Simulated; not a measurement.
An input:

```yaml
crystal:
  lattice:
    - [0.0, 1.9093446656, 1.9093446656]
    - [1.9093446656, 0.0, 1.9093446656]
    - [1.9093446656, 1.9093446656, 0.0]
  atoms:
    - { symbol: V, position: [0.0, 0.0, 0.0] }
hamiltonian:
  xc: pbe
  pseudopotentials:
    kind: paw
    paw:
      V: "pseudopotentials/V.paw"
basis:
  ecutwfc: 420
  fft_grid_basis: typed
kpoints:
  mp_grid: { grid: [23, 23, 23], shift: [0, 0, 0] }
magnetization:
  spin_polarized: false
scf:
  occupations: { method: fermi_dirac, width: 0.1 }
```

and its output:

```
Engine: dft, x86_64-unknown-linux-gnu
Pseudopotentials: kind: paw
Pseudopotential: V, paw, valence charge 13, recommended cutoff 420 eV (normal) 
Functional definition: PBE
  parameter kappa = 0.804
  parameter beta = 0.06672455060314922
  exchange = pbe_x(kappa = kappa, mu = beta*pi^2/3)
  correlation = pbe_c(beta = beta)
Crystal: 1 atoms, lattice volume = 13.921 Å³
Basis set: ecut = 420 eV, 283 PW (Γ)
Bands: 11, of which v1, the nominal top of the filled ones, is band 7 counted from 1 (6 counted from 0)
Symmetry: 48 space group operations
Space group: Fm-3m (ITA 225), of the structure as read, at distance tolerance 2.4e-5 Å
k-points: 364 of 12167
Non-local potential: V, projectors of the file, l = 0: 3, l = 1: 2, l = 2: 3, l = 3: 1
PAW form: soft (Blöchl's): semilocal exchange-correlation on the pseudo side does not see the compensation charge
PAW one-centre angular grid: V, 590 points (default); XC on 64 Gauss nodes
Initial density: superposition of atomic densities (neutral atoms: chi_scale 0, normalization atom), corrected by the library's trained network
Initial wavefunctions: pseudopotential atomic-orbital guess
Functional: x = pbe(κ = 0.804, μ = 0.2195149727645171), c = pbe(β = 0.06672455060314922)
SCF iter   1: F=—  HF=-2912.196274 eV  |F-HF|=—  |Δ(HF+E_count)|=         —  Δρ=1.51e-3  dr2=1.39e-4  ethr=1.77e-3  ⟨swp⟩=4.0  Hψ=19952  notcnv=0
SCF iter   2: F=—  HF=-2912.196280 eV  |F-HF|=—  |Δ(HF+E_count)|=   6.56e-6  Δρ=8.17e-4  dr2=2.91e-5  ethr=1.07e-6  ⟨swp⟩=1.9  Hψ=8016  notcnv=0
SCF iter   3: F=—  HF=-2912.196318 eV  |F-HF|=—  |Δ(HF+E_count)|=   3.81e-5  Δρ=3.95e-4  dr2=9.63e-6  ethr=2.24e-7  ⟨swp⟩=2.8  Hψ=6632  notcnv=0
iter 4 did not close the SCF: its close was put off for the readings that it lacked (scf_convergence_deferred on its scf_iter line)
SCF iter   4: F=-2912.196330 eV  HF=-2912.196330 eV  |F-HF|=9.74e-10  |Δ(HF+E_count)|=   1.16e-5  Δρ=2.49e-5  dr2=3.29e-8  ethr=7.41e-8  ⟨swp⟩=2.0  Hψ=4888  notcnv=0
iter 5 did not close the SCF: its close was put off for the readings that it lacked (scf_convergence_deferred on its scf_iter line)
SCF iter   5: F=-2912.196330 eV  HF=-2912.196330 eV  |F-HF|=9.45e-10  |Δ(HF+E_count)|=   6.05e-9  Δρ=7.87e-6  dr2=3.37e-9  ethr=2.53e-10  ⟨swp⟩=2.5  Hψ=6612  notcnv=0
SCF iter   6: F=-2912.196330 eV  HF=-2912.196330 eV  |F-HF|=5.32e-11  |Δ(HF+E_count)|=  4.82e-10  Δρ=1.78e-6  dr2=1.73e-10  ethr=2.59e-11  ⟨swp⟩=1.0  Hψ=11780  notcnv=0
SCF 1 converged in 6 iterations: F = -2912.196330 eV  dr2 = 1.73e-10
SCF converged after 6 iterations
Free energy (F): -2912.196330 eV
Harris-Foulkes:  -2912.196330 eV  (|F-HF|=5.32e-11)
Internal energy: -2912.138185 eV  (E = F + TS)
E sigma→0 (E₀):  -2912.167258 eV
Entropy (-TS):   -0.058145 eV (-58.145 meV/atom)
Fermi energy:    16.218823 eV
--- Per-component energies (eV) ---
  E_band       = -152.542085
  E_kinetic    = 335.535913
  E_local      = -916.664436  (includes V_loc(G=0)·N_el)
  E_nonlocal   = -45.785305
  E_hartree    = 418.286415
  E_xc         = -130.232701
  E_vxc        = -165.076673  (∫ρ·V_xc dr)
  E_paw        = -1112.378463  (= ΣΔE_a)
  E_vpaw       = -197.124391  (= ΣTr[D̂ρ^β])
  E_aug_tail   = 0.000281  (compensation charges beyond the density's cutoff)
  E_ewald      = -1460.899890
  E_smearing   = -0.058145  (= −TS)
  E_closure    = 0.000000  (closes the sum)
  Σ components = -2912.196330   (vs F -2912.196330, Δ=0.00e0)
```

Launched by

```sh
dft run input.yaml --threads 1 --pin off --max-ram 3584MiB --backend cpu --events-out ev --progress --plain --runs-dir out
```

On 1 thread of Intel(R) Xeon(R) Platinum 8259CL CPU @ 2.50GHz (Skylake/Cascade Lake) (shared host) this took about 5.4 s of wall time and 4.8 s of CPU time.
